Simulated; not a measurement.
Computed with DFT PBE, scalar-relativistic, plane waves, PAW. Several structures of Y2Si2F were relaxed, and the powder pattern of one of them was computed from 10° to 70° in 2θ (λ = 1.5406 Å; lines under 1 % are left out).

Cu Kα1 powder pattern (kinematic, no thermal factors).
```tsv
2θ (°)	relative intensity
10.94	8
21.98	11
27.73	37
29.89	100
33.23	20
35.66	92
43.81	55
49.05	50
50.42	1
53.52	13
54.36	7
56.92	8
57.28	5
58.51	15
60.54	22
62.11	17
64.47	9
67.85	14
```

**Question.** Which structure gives it?
1.

```
Y Si F
1.0
     4.15513    0.00000    0.00000
    -2.07756    3.59845    0.00000
     0.00000    0.00000    7.96189
Y Si F
2 2 1
Cartesian
  0.0000 0.0000 5.7598
  0.0000 0.0000 2.2021
  0.0000 2.3990 3.9809
  2.0776 1.1995 3.9809
  0.0000 0.0000 0.0000
```

2.

```
Y Si F
1.0
    -1.78637    1.78637    7.97352
     1.78637   -1.78637    7.97352
     1.78637    1.78637   -7.97352
Y Si F
2 2 1
Direct
  0.39027 0.39027 0.00000
  0.60973 0.60973 0.00000
  0.75000 0.25000 0.50000
  0.25000 0.75000 0.50000
  0.00000 0.00000 0.00000
```

3.

```
Y Si F
1.0
     3.65172    0.00000    0.00000
     0.00000    3.65172    0.00000
     0.00000    0.00000    7.84851
Y Si F
2 2 1
Direct
  0.50000 0.50000 0.22788
  0.50000 0.50000 0.77212
  0.00000 0.50000 0.50000
  0.50000 0.00000 0.50000
  0.00000 0.00000 0.00000
```

4.

```
Y Si F
1.0
     3.71130    0.00000    0.00000
    -1.85565    3.21408    0.00000
     0.00000    0.00000    8.08262
Y Si F
2 2 1
Direct
  0.33333 0.66667 0.19231
  0.66667 0.33333 0.80769
  0.33333 0.66667 0.56349
  0.66667 0.33333 0.43651
  0.00000 0.00000 0.00000
```

**Answer.** 4. Its strongest line, at 2θ = 29.89°, has d = λ/(2 sin θ) = 2.987 Å and is the (1 0 1) reflection of the conventional P-3m1 cell with a = 3.711 Å, c = 8.083 Å. The others have their strongest lines at 24.7° (1); 25.5° (2); 33.5° (3).

The cells needn't be stable.
